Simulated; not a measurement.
# ZrO2 (CdI2 type): a single-point run

The task is a single-point run on ZrO2 (CdI2 type). The structure is shown as the input types it.

Program: an electronic-structure code. Level of theory: DFT PBE, scalar-relativistic, plane waves, PAW. These are calculated values, not measurements.

### 1 The system as given

The structure is trigonal, space group P-3m1 (No. 164). Conventional cell: a = 3.276 Å, b = 3.276 Å, c = 5.590 Å, α = 90.00°, β = 90.00°, γ = 120.00°. Around Zr (site symmetry -3m) lie 6 O at 2.12 Å. Around O (site symmetry 3m) lie 3 Zr at 2.12 Å.

Coordinates:

```
Zr O
1.0
     3.27644    0.00000    0.00000
    -1.63822    2.83748    0.00000
     0.00000    0.00000    5.59010
Zr O
1 2
Direct
  0.00000 0.00000 0.00000
  0.33333 0.66667 0.17253
  0.66667 0.33333 0.82747
```

### 2 The run

File input.yaml:

```yaml
crystal:
  lattice:
    - [3.276444423428, 0.0, 0.0]
    - [-1.638222211714, 2.837484104776, 0.0]
    - [0.0, 0.0, 5.5901047894]
  atoms:
    - { symbol: Zr, position: [0.0, 0.0, 0.0] }
    - { symbol: O, position: [0.3333333333333, 0.6666666666667, 0.1725319394] }
    - { symbol: O, position: [0.6666666666667, 0.3333333333333, 0.8274680606] }
basis:
  ecutwfc: 420
  ecutrho_ratio: 4
kpoints:
  mp_grid: { grid: [12, 12, 6] }
hamiltonian:
  xc: pbe
scf:
  occupations: { method: methfessel_paxton, width: 2.0 }
  max_iter: 80
output:
  forces: true
  stress: true
```

On the command line:

```console
dft run input.yaml --threads 2 --pin off --max-ram 2662MiB --backend cpu --events-out ev --progress --plain --runs-dir out
```

Q: Will this input give a usable result? If not, why, and what should change?

The run converged and reported no error. Convergence says nothing about whether the input makes sense.

In the input, scf.occupations.method is methfessel_paxton; scf.occupations.width is 2.0. A smearing this wide moves electrons out of filled levels into empty ones.

The test: set scf.occupations.method to gaussian and scf.occupations.width to 0.05.

Run times: of two timed runs behind this (inputs of 3 atoms), the shorter took 2.6 s of wall time and the longer 22 s, on 2 threads of Arm Neoverse V1. Among them: PBE single point, 22 s. The hosts were shared with other jobs. The program was a development build.
